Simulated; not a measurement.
## BeSe: from a first guess to the relaxed wurtzite type

First guess:

```yaml
crystal:
  lattice:
    - [3.62332, 0.00000, 0.00000]
    - [-1.81166, 3.13789, 0.00000]
    - [0.00000, 0.00000, 5.90602]
  atoms:
    - { symbol: Be, position: [0.33333, 0.66667, 0.00000] }
    - { symbol: Be, position: [0.66667, 0.33333, 0.50000] }
    - { symbol: Se, position: [0.33333, 0.66667, 0.37600] }
    - { symbol: Se, position: [0.66667, 0.33333, 0.87600] }
```

Level of theory: DFT, PBE, PAW with the program's default frozen-core files, scalar-relativistic.

Cell and atoms relax within the symmetry of the start on a 12×12×6 k mesh with 0.03 eV Fermi–Dirac smearing.

The start is built from a prototype, known or not as a phase of this compound; the cutoff is 420 eV.

(1) What is the pressure of the first guess?

(2) What does it relax to?

(3) How much energy does the relaxation release?

Results:

(1) 2.74 GPa.

(2) a = 3.650 Å, b = 3.650 Å, c = 6.019 Å, α = 90.00°, β = 90.00°, γ = 120.00° (conventional cell), 17.36 Å³ per atom:
Space group P6_3mc (No. 186). a = 3.650 Å, b = 3.650 Å, c = 6.019 Å, α = 90.00°, β = 90.00°, γ = 120.00°
```tsv
atom	site	symmetry	x	y	z
Be	2b	3m.	0.3333	0.6667	0.0010
Se	2b	3m.	0.3333	0.6667	0.3750
```

(3) 6 meV/atom.

The run behind this (4 atoms in its input) took 34 s on one thread (processor not recorded). The program was a development build.
